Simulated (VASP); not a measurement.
# Se: response to an epitaxial strain

Se, P3_121 (no. 152), 3 atoms in the cell. PBE with D3(BJ), relaxations at fixed in-plane lattice; PAW potentials Se (PBE set).

## Input

INCAR.step1:
```
SYSTEM = Se
PREC = Accurate
ENCUT = 350
EDIFF = 1E-8
ISMEAR = 0
SIGMA = 0.05
LREAL = .FALSE.
LASPH = .TRUE.
NELM = 100
ALGO = Normal
LWAVE = .FALSE.
LCHARG = .FALSE.
GGA = PE
IVDW = 12
IBRION = 2
NSW = 60
ISIF = 3
EDIFFG = -0.002
POTIM = 0.5
KPAR = 4
```

INCAR.step2, as INCAR.step1 but for:
```
- EDIFFG = -0.002
+ EDIFFG = -5E-4
+ LATTICE_CONSTRAINTS = .FALSE. .FALSE. .TRUE.
```

KPOINTS:
```
Automatic mesh
0
Gamma
  8 8 6
  0 0 0
```

POSCAR.step1:
```
Se
1.0
    4.3662000000      0.0000000000      0.0000000000
   -2.1831000000      3.7812401200      0.0000000000
    0.0000000000      0.0000000000      4.9536000000
Se
3
Direct
    0.7746000000      0.7746000000      0.0000000000
    0.0000000000      0.2254000000      0.6666666700
    0.2254000000      0.0000000000      0.3333333300
```

POSCAR.step2:
```
Se
1.0
    4.0593704535      0.0000000000      0.0000000000
   -2.0296852267      3.5155179376      0.0000000000
    0.0000000000      0.0000000000      5.1355201642
Se
3
Direct
    0.7517952300      0.7517952300      0.0000000000
    1.0000000000      0.2482047700      0.6666666700
    0.2482047700      0.0000000000      0.3333333300
```

POSCAR.step4:
```
Se
1.0
    4.0390736012      0.0000000000      0.0000000000
   -2.0195368006      3.4979403480      0.0000000000
    0.0000000000      0.0000000000      5.1355201642
Se
3
Direct
    0.7517952300      0.7517952300      0.0000000000
    1.0000000000      0.2482047700      0.6666666700
    0.2482047700      0.0000000000      0.3333333300
```

POSCAR.step6:
```
Se
1.0
    4.0492220273      0.0000000000      0.0000000000
   -2.0246110137      3.5067291428      0.0000000000
    0.0000000000      0.0000000000      5.1355201642
Se
3
Direct
    0.7517952300      0.7517952300      0.0000000000
    1.0000000000      0.2482047700      0.6666666700
    0.2482047700      0.0000000000      0.3333333300
```

POSCAR.step8:
```
Se
1.0
    4.0695188796      0.0000000000      0.0000000000
   -2.0347594398      3.5243067325      0.0000000000
    0.0000000000      0.0000000000      5.1355201642
Se
3
Direct
    0.7517952300      0.7517952300      0.0000000000
    1.0000000000      0.2482047700      0.6666666700
    0.2482047700      0.0000000000      0.3333333300
```

POSCAR.step10:
```
Se
1.0
    4.0796673057      0.0000000000      0.0000000000
   -2.0398336529      3.5330955273      0.0000000000
    0.0000000000      0.0000000000      5.1355201642
Se
3
Direct
    0.7517952300      0.7517952300      0.0000000000
    1.0000000000      0.2482047700      0.6666666700
    0.2482047700      0.0000000000      0.3333333300
```

Commands (each step's output is kept before the next begins):
```
cat potpaw_PBE.64/Se/POTCAR > POTCAR
cp INCAR.step1 INCAR
cp POSCAR.step1 POSCAR
mpirun -np 4 vasp_std > vasp.out
# POSCAR: the relaxed cell with a and b scaled by 1
cp INCAR.step2 INCAR
cp POSCAR.step2 POSCAR
mpirun -np 4 vasp_std > vasp.out
cp CONTCAR POSCAR
mpirun -np 4 vasp_std > vasp.out
# POSCAR: the relaxed cell with a and b scaled by 0.995
cp POSCAR.step4 POSCAR
mpirun -np 4 vasp_std > vasp.out
cp CONTCAR POSCAR
mpirun -np 4 vasp_std > vasp.out
# POSCAR: the relaxed cell with a and b scaled by 0.9975
cp POSCAR.step6 POSCAR
mpirun -np 4 vasp_std > vasp.out
cp CONTCAR POSCAR
mpirun -np 4 vasp_std > vasp.out
# POSCAR: the relaxed cell with a and b scaled by 1.0025
cp POSCAR.step8 POSCAR
mpirun -np 4 vasp_std > vasp.out
cp CONTCAR POSCAR
mpirun -np 4 vasp_std > vasp.out
# POSCAR: the relaxed cell with a and b scaled by 1.005
cp POSCAR.step10 POSCAR
mpirun -np 4 vasp_std > vasp.out
cp CONTCAR POSCAR
mpirun -np 4 vasp_std > vasp.out
```

## Result

- d ln c / d ln a, c relaxed at each in-plane lattice: -0.55
- Biaxial modulus (GPa): 31

Cells held at set in-plane strains, c relaxed:

| In-plane strain (%) | c (Å) | In-plane stress (GPa, compression positive) | Energy (meV/atom) | Gap on the mesh (eV) |
|---|---|---|---|---|
| -0.5 | 5.1501 | 0.17 | 0.2 | 0.73 |
| -0.2 | 5.1430 | 0.09 | 0.1 | 0.74 |
| 0.0 | 5.1360 | 0.01 | 0.0 | 0.75 |
| 0.2 | 5.1288 | -0.07 | 0.0 | 0.77 |
| 0.5 | 5.1218 | -0.14 | 0.1 | 0.78 |

VASP 6.6.1 took 368 s on 4 cores (Intel Xeon Platinum 8488C (Sapphire Rapids)), a shared host.
